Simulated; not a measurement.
# Be3Cd2O3: from a guess to a relaxed structure

All numbers below come from DFT PBE, scalar-relativistic, plane waves, PAW. Cutoff 420 eV, Gaussian smearing, Γ-centred meshes. Cell and atoms relax first on a coarse mesh, the cell is then made exact in the group found at 0.06 to 0.08 Å, and last on a converged mesh; the steps can't lower the symmetry of their start. No spin polarisation.

This trial cell of Be3Cd2O3 was written down by chemical analogy (R3m, No. 160). Its size is a guess.

```cif
data_structure
_symmetry_space_group_name_H-M 'R3m:H'
_symmetry_Int_Tables_number 160
_cell_length_a 2.8000
_cell_length_b 2.8000
_cell_length_c 37.8000
_cell_angle_alpha 90.000
_cell_angle_beta 90.000
_cell_angle_gamma 120.000
_cell_volume 256.65
loop_
_atom_site_label
_atom_site_type_symbol
_atom_site_symmetry_multiplicity
_atom_site_Wyckoff_symbol
_atom_site_fract_x
_atom_site_fract_y
_atom_site_fract_z
_atom_site_occupancy
Be1 Be 3 a 0.00000 0.00000 0.21750 1
Be2 Be 3 a 0.33333 0.66667 0.27537 1
Be3 Be 3 a 0.00000 0.00000 0.00000 1
Cd1 Cd 3 a 0.00000 0.00000 0.15080 1
Cd2 Cd 3 a 0.33333 0.66667 0.07407 1
O1 O 3 a 0.00000 0.00000 0.26110 1
O2 O 3 a 0.33333 0.66667 0.31907 1
O3 O 3 a 0.66667 0.33333 0.20313 1
```

Formation energies are uncorrected and refer to the elements' standard structures at the same level (O₂ as a molecule).

Question: Where does the relaxation end?

Answer: The symmetry stays R3m (No. 160). The volume per atom grows by 44.3 %, from 10.7 to 15.4 Å³. The shortest distance goes from 1.65 Å (Be–O) to 1.58 Å (Be–O). The ratio c/a of the conventional cell changes by a factor of 1.54. The end is written in a standard setting, so origin, axes and order of atoms can differ from the start's. Conventional cell: a = 2.741 Å, c = 56.925 Å. Be on its first site has 3 O at 1.58 Å; around Be on its second site lie 3 O at 1.58 Å; around Be on its third site lie 3 O at 1.58 Å; Cd on its first site has 6 Cd at 2.74 Å; O on its first site has 3 Be at 1.58 Å; 3 more sites not described.

```cif
data_structure
_symmetry_space_group_name_H-M 'R3m:H'
_symmetry_Int_Tables_number 160
_cell_length_a 2.7408
_cell_length_b 2.7408
_cell_length_c 56.9252
_cell_angle_alpha 90.000
_cell_angle_beta 90.000
_cell_angle_gamma 120.000
_cell_volume 370.32
loop_
_atom_site_label
_atom_site_type_symbol
_atom_site_symmetry_multiplicity
_atom_site_Wyckoff_symbol
_atom_site_fract_x
_atom_site_fract_y
_atom_site_fract_z
_atom_site_occupancy
Be1 Be 3 a 0.00000 0.00000 0.20931 1
Be2 Be 3 a 0.33333 0.66667 0.27121 1
Be3 Be 3 a 0.66667 0.33333 0.33319 1
Cd1 Cd 3 a 0.00000 0.00000 0.13208 1
Cd2 Cd 3 a 0.33333 0.66667 0.07499 1
O1 O 3 a 0.00000 0.00000 0.27117 1
O2 O 3 a 0.33333 0.66667 0.33316 1
O3 O 3 a 0.66667 0.33333 0.20926 1
```

Question: How does it come out in energy, and is it a metal?

Answer: The energy over the elements is −1.89 eV/atom and the gap on the 12×12×12 mesh of the 8-atom cell is 0 eV (a metal).

A negative formation energy is needed for stability but isn't enough: competing phases decide.

The last run used Gaussian smearing of 0.10 eV. No dispersion correction is applied, so the spacing and binding between layers, chains or molecules are poorly described. A structure relaxed within its symmetry needn't be a true minimum.

Run times: 6 of the runs behind this (inputs of 8 atoms; 1 unconverged or failed) lasted 55 s to 20 min of wall time each (median 2.7 min), on one thread of Intel Xeon at 2.7 GHz. For example: PBE single point (2 runs), 55 to 86 s each; PBE cell relaxation (3 runs), 2.6 to 20 min each. Launch command: `dft run input.yaml --threads 1 --pin off --max-ram 2560MiB --backend cpu --events-out ev --progress --plain --runs-dir out`. The times give a sense of scale, and aren't a controlled comparison. The hosts were shared with other jobs. The program was a development build.
